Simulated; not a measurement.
# Eigenvalues along a path: HfS

```
Hf S
1.0
     3.39755    0.00000    0.00000
    -1.69877    2.94236    0.00000
     0.00000    0.00000    3.45254
Hf S
1 1
Direct
  0.00000 0.00000 0.00000
  0.66667 0.33333 0.50000
```

The cell comes from a relaxation on PAW files under the same functional, begun from a database entry that needn't be the ground state.

Computed with an electronic-structure code; functional PBE, non-relativistic. Settings: a Γ-centred 14×14×12 k mesh, Fermi–Dirac smearing of 0.05 eV, no spin polarisation. Methods: LAPW: all electrons, basis error target 0.5 meV/atom.

This run: no relativity.

Path points, in fractions of the reciprocal vectors: Γ (0.000, 0.000, 0.000), M (0.500, 0.000, 0.000), K (0.333, 0.333, 0.000), A (0.000, 0.000, 0.500), L (0.500, 0.000, 0.500), H (0.333, 0.333, 0.500). Levels in eV from the Fermi level; bands 17 to 32, counted from the lowest band of the run. The gap is zero, the pressure 6.58 GPa.

```
# k(1/Å) point b17 b18 b19 b20 b21 b22 b23 b24 b25 b26 b27 b28 b29 b30 b31 b32
0.000 Γ -17.92 -17.92 -17.91 -17.91 -17.91 -17.90 -17.86 -15.47 -3.77 -3.77 -3.37 -2.88 2.33 2.33 2.77 2.92
0.267 - -17.92 -17.92 -17.91 -17.91 -17.91 -17.89 -17.86 -15.28 -4.53 -3.67 -3.65 -2.52 2.17 2.24 2.69 2.90
0.534 - -17.92 -17.92 -17.91 -17.91 -17.90 -17.88 -17.87 -14.78 -5.83 -4.22 -3.49 -2.05 1.52 1.81 3.07 3.31
0.801 - -17.93 -17.92 -17.92 -17.91 -17.90 -17.88 -17.88 -14.22 -6.88 -4.68 -3.35 -2.21 1.49 2.31 3.56 3.59
1.068 M -17.93 -17.92 -17.92 -17.91 -17.90 -17.88 -17.87 -13.96 -7.30 -4.86 -3.31 -2.43 1.37 3.51 3.62 3.89
1.222 - -17.93 -17.92 -17.92 -17.91 -17.90 -17.88 -17.87 -13.93 -7.23 -4.85 -3.82 -1.92 1.03 3.07 3.43 4.10
1.376 - -17.93 -17.92 -17.92 -17.91 -17.90 -17.88 -17.87 -13.86 -7.03 -4.84 -4.58 -1.07 0.48 2.22 2.95 5.04
1.530 - -17.93 -17.92 -17.92 -17.91 -17.90 -17.88 -17.87 -13.79 -6.76 -5.26 -4.83 -0.11 0.09 1.55 2.28 5.90
1.684 K -17.93 -17.92 -17.92 -17.91 -17.90 -17.88 -17.87 -13.75 -6.59 -5.58 -4.83 -0.05 0.52 1.36 1.69 6.24
1.992 - -17.93 -17.92 -17.92 -17.91 -17.90 -17.88 -17.87 -13.97 -6.73 -4.79 -4.75 -0.46 0.40 0.76 3.61 5.35
2.301 - -17.92 -17.92 -17.91 -17.91 -17.90 -17.88 -17.87 -14.59 -6.06 -4.37 -3.85 -1.61 1.05 1.33 3.49 3.98
2.609 - -17.92 -17.92 -17.92 -17.91 -17.91 -17.89 -17.86 -15.22 -4.71 -3.73 -3.67 -2.42 2.07 2.08 2.83 2.91
2.917 Γ -17.92 -17.92 -17.91 -17.91 -17.91 -17.90 -17.86 -15.47 -3.77 -3.77 -3.37 -2.88 2.33 2.33 2.77 2.92
3.145 - -17.92 -17.92 -17.91 -17.91 -17.91 -17.90 -17.86 -15.30 -4.60 -3.69 -3.69 -1.75 1.28 1.28 3.11 3.68
3.372 - -17.92 -17.92 -17.92 -17.91 -17.91 -17.89 -17.86 -14.84 -6.05 -3.53 -3.53 -0.32 0.34 0.34 3.42 3.42
3.599 - -17.92 -17.92 -17.92 -17.90 -17.90 -17.89 -17.86 -14.32 -7.21 -3.39 -3.39 -0.05 -0.05 1.21 2.52 2.52
3.827 A -17.92 -17.92 -17.92 -17.90 -17.90 -17.89 -17.86 -14.08 -7.67 -3.35 -3.35 -0.08 -0.08 2.03 2.05 2.05
4.094 - -17.93 -17.92 -17.92 -17.90 -17.90 -17.89 -17.86 -14.08 -7.42 -3.83 -3.67 -0.53 0.29 1.96 2.41 2.65
4.361 - -17.93 -17.92 -17.91 -17.91 -17.90 -17.88 -17.87 -14.07 -6.87 -4.86 -4.27 -1.00 1.32 2.12 3.05 3.98
4.628 - -17.93 -17.91 -17.91 -17.91 -17.91 -17.88 -17.87 -14.06 -6.44 -5.75 -4.75 -0.81 2.59 2.79 3.62 5.29
4.895 L -17.94 -17.91 -17.91 -17.91 -17.91 -17.88 -17.87 -14.05 -6.32 -6.09 -4.92 -0.47 2.89 3.75 3.90 5.84
5.049 - -17.94 -17.91 -17.91 -17.91 -17.91 -17.88 -17.87 -14.04 -6.27 -6.26 -4.81 -0.45 3.01 3.81 3.99 5.93
5.203 - -17.93 -17.91 -17.91 -17.91 -17.91 -17.88 -17.87 -14.02 -6.60 -6.17 -4.64 -0.35 3.28 3.83 4.35 5.52
5.357 - -17.93 -17.91 -17.91 -17.91 -17.91 -17.88 -17.87 -14.00 -6.87 -6.07 -4.53 -0.17 3.53 3.75 4.87 5.00
5.511 H -17.93 -17.91 -17.91 -17.91 -17.91 -17.88 -17.87 -13.99 -6.98 -6.03 -4.51 -0.04 3.63 3.65 4.76 5.33
5.819 - -17.93 -17.92 -17.91 -17.91 -17.91 -17.88 -17.87 -14.02 -6.53 -6.19 -4.51 -0.59 3.20 3.51 4.04 5.92
6.128 - -17.93 -17.92 -17.91 -17.91 -17.90 -17.88 -17.87 -14.06 -6.67 -5.36 -4.29 -1.06 1.79 2.39 3.25 4.36
6.436 - -17.93 -17.92 -17.92 -17.90 -17.90 -17.89 -17.86 -14.07 -7.34 -3.99 -3.74 -0.63 0.41 1.98 2.51 2.81
6.744 A -17.92 -17.92 -17.92 -17.90 -17.90 -17.89 -17.86 -14.08 -7.67 -3.35 -3.35 -0.08 -0.08 2.03 2.05 2.05
```

Time and hardware: the run behind this (2 atoms in its input) took 66 s of wall time on 2 threads of Arm Neoverse V1, with a peak memory of 0.61 GiB. Command: `dft run input.yaml --threads 2 --pin off --max-ram 5120MiB --backend cpu --events-out ev --progress --plain --runs-dir out`. The host was shared, and the program was a development build.
